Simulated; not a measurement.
Input

```yaml
crystal:
  lattice:
    - [14.0, 0.0, 0.0]
    - [0.0, 14.4, 0.0]
    - [0.0, 0.0, 14.8]
  atoms:
    - { symbol: Mo, position: [0.5, 0.5, 0.5], spin: 6.0 }
  symmetry: { detect: false, time_reversal: true }
hamiltonian:
  xc: pbesol
  pseudopotentials:
    kind: paw
    paw:
      Mo: "pseudopotentials/Mo.paw"
basis:
  ecutwfc: 420
  fft_grid_basis: typed
kpoints:
  mp_grid: { grid: [1, 1, 1], shift: [0, 0, 0] }
magnetization:
  spin_polarized: true
scf:
  occupations: { method: fermi_dirac, width: 0.01 }
```

Output

```
Warning: the record states the generating functional pbe (its physics header spells it `PBE`), which answers neither for hamiltonian.xc's functional nor for the pbesol family's — results may be inconsistent (PPs are generated against a specific XC)
Engine: dft, aarch64-unknown-linux-gnu
Pseudopotentials: kind: paw
Pseudopotential: Mo, paw, valence charge 14, recommended cutoff 420 eV (normal) 
Functional definition: PBEsol
  exchange = pbesol_x
  correlation = pbesol_c
Crystal: 1 atoms, lattice volume = 2983.680 Å³
Basis set: ecut = 420 eV, 58327 PW (Γ)
Bands: 14, of which v1, the nominal top of the filled ones, is band 7 counted from 1 (6 counted from 0)
Symmetry: 1 space group operations
k-points: 1
Non-local potential: Mo, projectors of the file, l = 0: 3, l = 1: 2, l = 2: 2, l = 3: 1
PAW form: soft (Blöchl's): semilocal exchange-correlation on the pseudo side does not see the compensation charge
PAW frozen core: Mo, regenerated for the run's functional, and the local potential with it (the file was generated under x = pbe(κ = 0.804, μ = 0.2195149727645171), c = pbe(β = 0.06672455060314922))
PAW one-centre angular grid: Mo, 590 points (default); XC on 64 Gauss nodes
Initial density: superposition of atomic densities (neutral atoms: chi_scale 0, normalization atom)
Starting moments: Σ|m| = 6 μB on 1 of 1 site
Initial wavefunctions: pseudopotential atomic-orbital guess
Functional: x = pbesol(κ = 0.804, μ = 0.12345679012345678), c = pbesol(β = 0.046)
iter 1 solved again at ethr=4.85e-4 eV; its pass at ethr=3.10e-3 eV (dr2=6.78e-2 eV) is discarded
SCF iter   1: F=—  HF=-4890.346629 eV  |F-HF|=—  |Δ(HF+E_count)|=         —  Δρ=7.81e-4 (↑7.81e-4 ↓5.00e-4)  dr2=7.30e-2  dr2_m=6.18e-3  M=6.000 μB ∫|m|=6.006 μB  β_m=0.30  ethr=4.85e-4  ⟨swp⟩=1.0  Hψ=224  notcnv=0
Mixer restart at iter 1: flushing history
spin=Collinear: Resta preconditioning applied to the charge; magnetization (m = ρ↑ − ρ↓) channel mixes plain (no charge-response kernel on spin).
SCF iter   2: F=—  HF=-4890.346587 eV  |F-HF|=—  |Δ(HF+E_count)|=   4.27e-5  Δρ=4.64e-4 (↑4.64e-4 ↓3.01e-4)  dr2=1.29e-2  dr2_m=3.30e-3  M=6.000 μB ∫|m|=6.006 μB  β_m=0.40  ethr=4.85e-4  ⟨swp⟩=3.5  Hψ=61  notcnv=0
SCF iter   3: F=—  HF=-4890.348607 eV  |F-HF|=—  |Δ(HF+E_count)|=   2.02e-3  Δρ=2.64e-4 (↑2.64e-4 ↓1.43e-4)  dr2=1.31e-3  dr2_m=9.98e-4  M=6.000 μB ∫|m|=6.006 μB  β_m=0.61  ethr=9.24e-5  ⟨swp⟩=3.5  Hψ=64  notcnv=0
SCF iter   4: F=—  HF=-4890.348321 eV  |F-HF|=—  |Δ(HF+E_count)|=   2.86e-4  Δρ=2.51e-5 (↑2.51e-5 ↓2.39e-5)  dr2=7.09e-6  dr2_m=1.42e-5  M=6.000 μB ∫|m|=6.006 μB  β_m=0.70  ethr=9.39e-6  ⟨swp⟩=5.0  Hψ=85  notcnv=0
SCF iter   5: F=—  HF=-4890.348399 eV  |F-HF|=—  |Δ(HF+E_count)|=   7.86e-5  Δρ=3.95e-6 (↑3.95e-6 ↓1.99e-6)  dr2=8.27e-7  dr2_m=1.99e-7  M=6.000 μB ∫|m|=6.006 μB  β_m=0.81  ethr=5.06e-8  ⟨swp⟩=3.5  Hψ=68  notcnv=0  defer=4
SCF iter   6: F=—  HF=-4890.348405 eV  |F-HF|=—  |Δ(HF+E_count)|=   5.79e-6  Δρ=5.89e-7 (↑5.89e-7 ↓1.87e-7)  dr2=2.33e-8  dr2_m=2.08e-9  M=6.000 μB ∫|m|=6.006 μB  β_m=0.76  ethr=5.91e-9  ⟨swp⟩=2.5  Hψ=49  notcnv=0  defer=4
iter 7 met the thresholds in force, and the SCF goes on: an eigenvalue changes by 1.43 meV, over its tolerance of 0.05 meV (output.eigenvalues, Limitations)
SCF iter   7: F=-4890.348405 eV  HF=-4890.348405 eV  |F-HF|=2.43e-9  |Δ(HF+E_count)|=   2.66e-8  Δρ=1.93e-7 (↑1.93e-7 ↓8.40e-8)  dr2=3.82e-9  dr2_m=2.23e-10  M=6.000 μB ∫|m|=6.006 μB  β_m=0.65  ethr=1.67e-10  ⟨swp⟩=1.0  Hψ=77  notcnv=0
iter 8 met the thresholds in force, and the SCF goes on: an eigenvalue changes by 2.35 meV, over its tolerance of 0.50 meV (output.eigenvalues, Limitations)
SCF iter   8: F=-4890.348405 eV  HF=-4890.348405 eV  |F-HF|=1.52e-9  |Δ(HF+E_count)|=   2.25e-9  Δρ=3.83e-8 (↑3.83e-8 ↓1.20e-8)  dr2=2.40e-11  dr2_m=1.51e-11  M=6.000 μB ∫|m|=6.006 μB  β_m=1.00  ethr=2.73e-11  ⟨swp⟩=1.0  Hψ=74  notcnv=0
Mixer restart at iter 8: flushing history
SCF iter   9: F=-4890.348405 eV  HF=-4890.348405 eV  |F-HF|=4.18e-11  |Δ(HF+E_count)|=   1.57e-9  Δρ=2.88e-8 (↑2.88e-8 ↓9.04e-9)  dr2=5.40e-11  dr2_m=4.05e-12  M=6.000 μB ∫|m|=6.006 μB  ethr=1.00e-12  ⟨swp⟩=1.0  Hψ=76  notcnv=0
SCF 1 converged in 9 iterations: F = -4890.348405 eV  dr2 = 5.40e-11
iteration 9: the least curvature of the free energy that was read at this close is 0.811 (0.936 in the run's own bands): not negative
SCF converged after 9 iterations
an eigenvalue changed by more than its tolerance at an iteration that met the thresholds in force, so the SCF went on 2 times, its first undamped step at iteration 8: the last check found none over its tolerance
Magnetization: 6.0000 μB (10.0000 up, 4.0000 down)
Absolute magnetization: 6.0060 μB (∫|ρ↑−ρ↓|, with the PAW one-centre terms)
Spin contamination: 0.0006 ħ² per cell (⟨S²⟩ above its minimum at these occupations)
Per-site moments (μB) at R_I (Å): [(5.9998934773117725, 5.775)]
Free energy (F): -4890.348405 eV
Harris-Foulkes:  -4890.348405 eV  (|F-HF|=4.18e-11)
Internal energy: -4890.348405 eV  (E = F + TS)
E sigma→0 (E₀):  -4890.348405 eV
Fermi energy:    -2.978897 eV
--- Per-component energies (eV) ---
  E_band       = -377.878977
  E_kinetic    = 441.151798
  E_local      = -3164.106147  (includes V_loc(G=0)·N_el)
  E_nonlocal   = 153.486337
  E_hartree    = 1281.553503
  E_xc         = -177.418415
  E_vxc        = -221.833625  (∫ρ·V_xc dr)
  E_paw        = -3147.323126  (= ΣΔE_a)
  E_vpaw       = -149.683993  (= ΣTr[D̂ρ^β])
  E_aug_tail   = 0.000041  (compensation charges beyond the density's cutoff)
  E_ewald      = -277.901696
  E_core_change = 0.209299  (= ΣΔE_core)
  E_smearing   = -0.000000  (= −TS)
  E_closure    = -0.000000  (closes the sum)
  Σ components = -4890.348405   (vs F -4890.348405, Δ=0.00e0)
--- Band table (eV) ---
  k-point 0 ↑: bands = ["-64.5906", "-38.8860", "-38.8860", "-38.8860", "-4.5191", "-4.4303", "-4.4303", "-4.4303", "-4.4303", "-4.4303", "-1.1188", "-1.1176", "-1.1161", "-0.0825"]
  k-point 0 ↓: bands = ["-62.0006", "-35.9863", "-35.9863", "-35.9863", "-1.5435", "-1.0548", "-1.0545", "-1.0543", "-1.0543", "-1.0543", "0.2204", "0.7341", "0.7656", "0.7998"]
```

Command:

```sh
dft run input.yaml --threads 4 --pin off --max-ram 8192MiB --backend cpu --events-out ev --progress --plain --runs-dir out
```

On 4 threads of Arm Neoverse V2 (shared host) this took about 10 s of wall time and 38 s of CPU time, with 1.6 GiB at the peak.
